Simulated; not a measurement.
# TlMo2: from a trial structure to a relaxed crystal

Theory: DFT PBE, scalar-relativistic, plane waves, PAW. Cutoff 420 eV, Γ-centred k mesh, Gaussian smearing, no spin polarisation in the final step.

TlMo2 was placed on the sites of a reported ThCu2 cell (P6/mmm, No. 191), with Tl in place of Th, Mo in place of Cu, at a guessed volume.

```yaml
crystal:
  lattice:
    - [4.36396, 0.00000, 0.00000]
    - [-2.18198, 3.77930, 0.00000]
    - [0.00000, 0.00000, 3.44523]
  atoms:
    - { symbol: Tl, position: [0.00000, 0.00000, 0.00000] }
    - { symbol: Mo, position: [0.33333, 0.66667, 0.50000] }
    - { symbol: Mo, position: [0.66667, 0.33333, 0.50000] }
```

Cell and atoms relax at zero pressure; the relaxation can't lower the symmetry of the start.

Formation energies are uncorrected and refer to the elements' standard structures at the same level.

Q: What does it relax into?

A: It keeps P6/mmm (No. 191). Conventional cell: a = 4.561 Å, c = 3.055 Å. Tl is coordinated by 12 Mo at 3.04 Å and 2 Tl at 3.05 Å; Mo has 3 Mo at 2.63 Å, 6 Tl at 3.04 Å and 2 Mo at 3.05 Å.

Space group P6/mmm (No. 191). a = 4.561 Å, b = 4.561 Å, c = 3.055 Å, α = 90.00°, β = 90.00°, γ = 120.00°
```json
{"atom": "Tl", "site": "1a", "symmetry": "6/mmm", "x": "0.0000", "y": "0.0000", "z": "0.0000"}
{"atom": "Mo", "site": "2d", "symmetry": "-6m2", "x": "0.3333", "y": "0.6667", "z": "0.5000"}
```

Q: What are its volume, energy, density and gap?

A: The volume per atom is 18.34 Å³. The density is 11.96 g/cm³, the energy over the elements is 0.80 eV/atom and the gap on the 12×12×14 mesh is 0 eV (a metal).

The final run used a 12×12×14 mesh on its 3-atom cell and 0.10 eV smearing. For metals, differences of a few meV/atom aren't resolved. Spin–orbit coupling is left out. Symmetry constrained the relaxation, so the result can be a saddle point.

Cost: 2 runs of about 0.65 core-minutes in all, on Intel Xeon 6975P-C (Granite Rapids) (shared hosts).